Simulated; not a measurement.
Method: DFT PBE, scalar-relativistic, plane waves, PAW. All cells share a 420 eV cutoff and Γ-centred k meshes spaced at most about 0.3 Å⁻¹ (about 0.25 or finer for metals, 2π included). Spin is collinear in cells that carry moments; the others ran without spin or lost their moments.

Each guess is relaxed in cell and atoms at zero pressure, on a coarse mesh first where it starts far from rest and then on a converged one. The steps can't lower the symmetry of the start, but it can rise. Energies are static (0 K, no zero-point motion).

Two unrelaxed guesses for HfTi2Si2:

A.

```xyz
5
Lattice="3.7284 0.0000 0.0000 -1.8642 3.2289 0.0000 0.0000 0.0000 7.9275" Properties=species:S:1:pos:R:3 pbc="T T T"
Hf    1.8642    1.0763    3.9637
Ti    0.0000    2.1526    3.9637
Ti    0.0000    0.0000    0.0000
Si    1.8642    1.0763    6.2569
Si    1.8642    1.0763    1.6706
```

B.

```xyz
5
Lattice="4.4717 0.0000 0.0000 0.0000 4.4717 0.0000 0.0000 0.0000 4.1222" Properties=species:S:1:pos:R:3 pbc="T T T"
Hf    0.0000    0.0000    0.0000
Ti    0.0000    2.2358    0.0000
Ti    2.2358    0.0000    0.0000
Si    2.2358    2.2358    0.0000
Si    0.0000    0.0000    2.0611
```

Question: Which guess leads to the lower structure, and by how much?

Answer: B ends lower, by 106 meV/atom. A: P-6m2 at 19.1 Å³/atom → P-6m2 at 24.2 Å³/atom; B: P4/mmm at 16.5 Å³/atom → P4/mmm at 26.5 Å³/atom. Counting Si atoms around Hf and Ti (those within 1.25 times the shortest such distance or 1.15 times the sum of covalent radii, 1.27 where that leaves under three; a plus sign parts nearer from farther groups; the shortest distance is added where it exceeds 1.18 times the sum of covalent radii; a slash parts the counts of unlike sites), the end of A has Hf 2, Ti 6/6 from 3.6 Å and the end of B has Hf 2+4, Ti 2. The end of A holds Si–Si pairs (shortest 2.20 Å); in the end of B the shortest Si–Si distance is 4.42 Å. End of A. Conventional cell: a = 4.411 Å, c = 7.191 Å. Hf has 2 Si at 2.50 Å and 3 Ti at 2.55 Å; Ti on its first site is surrounded by 3 Hf at 2.55 Å; Si is surrounded by 1 Si at 2.20 Å, 1 Hf at 2.50 Å and 3 Ti at 2.77 Å; 1 more site not described. End of B. Conventional cell: a = 5.116 Å, c = 5.064 Å. Hf has 2 Si at 2.53 Å, 4 Ti at 2.56 Å and 4 Si at 3.62 Å; Ti has 2 Hf at 2.56 Å and 2 Si at 2.56 Å; Si on its first site has 4 Ti at 2.56 Å; 1 more site not described.

Ends held by symmetry can be saddle points. Neither end is the lowest form computed: that has space group P-3m1 (No. 164) and lies 1.34 eV/atom below the better end. Even the lowest of the cells shown lies +0.94 eV/atom against the elements. Spin–orbit coupling, which can matter for Hf, is left out. Another magnetic order may lie lower. Some candidate types were left out of the draw beforehand, so a known form may be missing.
